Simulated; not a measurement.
The cell below belongs to a search over invented structures; it isn't taken from experiment.

Input and command of a plane-wave DFT calculation:

```yaml
crystal:
  lattice:
    - [-2.32094308, 2.57658598, 3.48964068]
    - [2.32094308, -2.57658598, 3.48964068]
    - [2.32094308, 2.57658598, -3.48964068]
  atoms:
    - { symbol: Ba, position: [0.0, 0.0, 0.0] }
    - { symbol: Ge, position: [0.63854452, 0.63854452, 0.0] }
    - { symbol: Ge, position: [0.36145548, 0.36145548, 0.0] }
basis:
  ecutwfc: 420
kpoints:
  mp_grid: { grid: [6, 6, 6] }
hamiltonian:
  xc: pbe
scf:
  occupations: { method: gaussian, width: 0.2 }
  lower_state_search: "off"
output:
  forces: true
  stress: true
  eigenvalues: true
relax:
  adjacent_minimum: "off"
  f_tol: 0.08
  max_steps: 16
  cell: { stress_tol: 0.8 }
```

```bash
dft run input.yaml --threads 1 --pin off --max-ram 2560MiB --backend cpu --events-out ev --progress --plain --runs-dir out
```

Processor: Intel(R) Xeon(R) Platinum 8488C (Sapphire Rapids), 1 thread, on a host shared with other jobs.

Q: How long does it run, and how much memory does it take?

A: About 78 s, peak memory 0.45 GiB. It solves 23 bands at 46 k points (after reduction by symmetry) with about 2059 plane waves (on the last cell), in 81 SCF iterations over 12 ionic steps.
